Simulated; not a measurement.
The cell below belongs to a search over invented structures; it isn't taken from experiment.

Input and command of a plane-wave DFT calculation:

```yaml
crystal:
  lattice:
    - [4.345034985, 0.0, 0.0]
    - [-2.1725174925, 3.7629106773, 0.0]
    - [0.0, 0.0, 4.9321374501]
  atoms:
    - { symbol: Si, position: [0.3688002386, 0.3688002386, 0.0] }
    - { symbol: Si, position: [0.6311997614, 0.0, 0.0] }
    - { symbol: Si, position: [0.0, 0.6311997614, 0.0] }
    - { symbol: O, position: [0.3333333333, 0.6666666667, 0.2690267236] }
    - { symbol: O, position: [0.6666666667, 0.3333333333, 0.7309732764] }
basis:
  ecutwfc: 420
kpoints:
  mp_grid: { grid: [12, 12, 8] }
hamiltonian:
  xc: pbe
scf:
  occupations: { method: gaussian, width: 0.1 }
output:
  forces: true
  stress: true
  eigenvalues: true
relax:
  adjacent_minimum: "off"
  f_tol: 0.01
  max_steps: 80
  cell: { stress_tol: 0.05 }
```

```bash
dft run input.yaml --threads 1 --pin off --max-ram 2560MiB --backend cpu --events-out ev --progress --plain --runs-dir out
```

Processor: Intel(R) Xeon(R) Processor @ 2.50GHz (Skylake/Cascade Lake), 1 thread, on a host shared with other jobs.

**Question.** Estimate time, memory and problem size.

**Answer.** About 8.2 min, peak memory 0.52 GiB. It solves 17 bands at 131 k points (after reduction by symmetry) with about 1643 plane waves (on the last cell), in 64 SCF iterations over 10 ionic steps.
